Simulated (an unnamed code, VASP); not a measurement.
**Mg in VASP and in the unnamed code**

```
CELL_PARAMETERS angstrom
0.00000 3.48350 3.48350
3.48350 0.00000 3.48350
3.48350 3.48350 0.00000
ATOMIC_POSITIONS crystal
Mg 0.00000 0.00000 0.00000
Mg 0.25000 0.25000 0.25000
Mg 0.75000 0.75000 0.75000
```

The cell was built by a generator and needn't be a form met in nature.

Alike in both runs: task relaxation of cell and atoms; functional PBEsol; k mesh 7 × 7 × 7; occupations fermi-dirac, width 0.05 eV; no spin polarisation.

```csv
,VASP,unnamed code
version,VASP 6.6.1,unnamed code
potentials or method,"VASP PAW PBE potentials, release 64 (Mg)",unnamed-code PAW
plane-wave cutoff (eV),600,420
valence electrons in the cell,6,30
```

|  | VASP | unnamed code | unnamed code less VASP |
| --- | --- | --- | --- |
| gap on the k mesh at the Fermi level, each at its own relaxed structure (eV) | none | none | - |
| relaxed volume (Å³/atom) | 27.51 | 27.51 | -0.003 |
| relaxed cell length with the largest relative difference (Å) | 4.887 | 4.887 | -0.0001 |
| energy change over the relaxation (meV/atom) | -1 | -1 | +0.1 |

A gap of «none» marks a metal or a gap that the smearing closes. The two sets of potentials don't hold the same shells in valence.

Caveats: the PAW data sets were made with another functional, which shifts forces and pressure a little (VASP); the plane-wave basis is chosen anew once the cell has moved, so the energies of steps on either side of that aren't comparable (unnamed code); the PAW data sets come from PBE, with cores solved anew for the run's functional, which leaves a small shift of forces and pressure (unnamed code).

Run times:

|  | VASP | unnamed code |
| --- | --- | --- |
| wall time | not given | 5 s |
| run on | 1 core | 2 threads |
| processor | Intel Xeon 6975P-C (Granite Rapids) | Arm Neoverse V2 |
| launch command | `mpirun -np 1 vasp_std > vasp.out` | `dft run input.yaml --threads 2 --pin off --max-ram 5632MiB --backend cpu --events-out ev --progress --plain --runs-dir out` |

Each run was timed once on a shared host, so it is rough. The unnamed code's time covers its whole relaxation, of 4 steps. The unnamed code was a development build.
